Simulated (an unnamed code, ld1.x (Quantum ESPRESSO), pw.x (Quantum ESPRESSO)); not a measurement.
**From atom to crystal: TM potential for vanadium (V)**

| Item | Value |
| --- | --- |
| Element | vanadium |
| Generator | ld1.x (Quantum ESPRESSO) 7.5 |
| Type | norm-conserving Troullier–Martins (Kleinman–Bylander form) |
| Functional | PBE |
| Relativity | scalar-relativistic |
| Frozen core | [Ar] |
| Valence charge | 5 |
| Reference configuration | 3d3 4s2 4p0 |
| Partial waves | 4s (bound): rc 2.25 bohr; 4p (bound, empty): rc 4.00 bohr; 3d (bound): rc 1.30 bohr |
| Local potential | all-electron potential smoothed inside 3.80 bohr (lloc = -1) |
| Core correction | a·sin(br)/r model core inside 0.70 bohr |

Crystal test: sc V in pw.x 7.5, no spin, 13³ k-points, Fermi–Dirac smearing 0.01 Ry, cutoffs 170/680 Ry. The reference is all-electron LAPW (unnamed code) with the same functional, mesh and smearing; V0 and B0 come from Birch–Murnaghan fits to the pressures at five volumes. Errors are pseudo minus all-electron; Δ is the rms difference of the E(V) curves that follow from these fits, minima aligned, over ±6 % about the mean V0. Mesh and smearing are coarse, so the numbers serve the comparison and aren't converged zero-temperature values; the lattice is a test structure that the element need not adopt.

```json
{"V (Å³/atom)": "13.854", "P all-electron (GPa)": "8.87", "P pseudo (GPa)": "30.49"}
{"V (Å³/atom)": "14.218", "P all-electron (GPa)": "4.70", "P pseudo (GPa)": "24.54"}
{"V (Å³/atom)": "14.583", "P all-electron (GPa)": "1.01", "P pseudo (GPa)": "19.24"}
{"V (Å³/atom)": "14.948", "P all-electron (GPa)": "-2.25", "P pseudo (GPa)": "14.53"}
{"V (Å³/atom)": "15.312", "P all-electron (GPa)": "-5.14", "P pseudo (GPa)": "10.33"}
```

All-electron: a0 = 2.449 Å (V0 = 14.69 Å³/atom), B0 = 134.7 GPa.

Pseudopotential: mean pressure error (GPa): +18.39. The pressure does not cross zero within the volumes sampled, so no fit is given. The largest radius (4.00 bohr) exceeds half the bond length (2.31 bohr), so the spheres overlap, which is one possible source of error among others. This is a poor potential for the solid. Atomic configuration tests: 1 of 7 tests not solved or not reliable.

Question: At the middle volume, how do free energy and pressure move when the wave cutoff is lowered (ecutrho kept at four times it)?

Answer:

| cutoff (Ry) | shift of F (meV/atom) | shift of P (GPa) |
| --- | --- | --- |
| 76 | +2216.1 | -104.99 |
| 102 | +143.0 | -13.06 |
| 136 | +1.9 | +0.09 |

The run at the middle volume (84 k-points, 6 iterations) took about 20 s on one core of a shared host (Neoverse-V1, 32 threads, 247 GiB, load 14).
